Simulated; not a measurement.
## Sc2BSb3 polymorphs, one row open

Level of theory: DFT PBE, scalar-relativistic, plane waves, PAW. All cells share a 420 eV cutoff and Γ-centred k meshes spaced at most about 0.3 Å⁻¹ (about 0.25 or finer for metals, 2π included). Spin is collinear in cells that carry moments; the others ran without spin or lost their moments.

All energies are static (0 K, no zero-point motion). Rows are sorted by volume; energies count from the lowest form computed. Coordination counts Sb atoms around B and Sc (those within 1.25 times the shortest such distance or 1.15 times the sum of covalent radii, 1.27 where that leaves under three; a plus sign parts nearer from farther groups; the shortest distance is added where it exceeds 1.18 times the sum of covalent radii; a slash parts the counts of unlike sites). The table shows 6 of 12 forms computed.

```
row    form    source  atoms           coordination  V (Å³/atom)  gap on mesh (eV)           moments  ΔE (meV/atom)
  1      Cm  invented      6          Sc 6+2/9, B 4         22.1                 0              none             82
  2    P3m1  invented      6              Sc 6, B 4         23.0                 0              none              0
  3    Amm2  invented      6            Sc 6/8, B 3         23.1                 0              none             48
  4     R3m  invented      6          Sc 3+3/6, B 4         23.3                 0              none             80
  5  P6/mmm  invented      6   Sc 5, B 8 from 2.9 Å         23.7                 0  parallel, 0.4 μB            687
  6  I4/mmm  invented      6  Sc 4, B 12 from 3.8 Å         27.7                 0              none              ?
```

The cell of row 6:

```cif
data_structure
_symmetry_space_group_name_H-M 'I4/mmm'
_symmetry_Int_Tables_number 139
_cell_length_a 5.3524
_cell_length_b 5.3524
_cell_length_c 11.5877
_cell_angle_alpha 90.000
_cell_angle_beta 90.000
_cell_angle_gamma 90.000
_cell_volume 331.96
loop_
_atom_site_label
_atom_site_type_symbol
_atom_site_symmetry_multiplicity
_atom_site_Wyckoff_symbol
_atom_site_fract_x
_atom_site_fract_y
_atom_site_fract_z
_atom_site_occupancy
Sc1 Sc 4 c 0.00000 0.50000 0.00000 1
B1 B 2 b 0.50000 0.50000 0.00000 1
Sb1 Sb 2 a 0.00000 0.00000 0.00000 1
Sb2 Sb 4 d 0.00000 0.50000 0.25000 1
```

Question: Estimate the missing energy, and say where the row ranks.

Answer: 0.69 eV/atom, which puts it level, within the accuracy, with row 5, the highest in the table. The shortest distance is 2.68 Å (Sc–B and Sc–Sb) in row 6 and 2.25 Å (B–Sb) in the lowest form (row 2).

An observed structure of this formula, if there is one, may be missing.

The k mesh leaves some 4 meV/atom of noise in the energy of each metallic cell. These runs have no spin–orbit coupling, which can matter for Sb. The magnetic state reached may not be the lowest. Cells relaxed within their symmetry can be saddle points. Some types were kept out of the candidates beforehand, so the set may lack a known form.
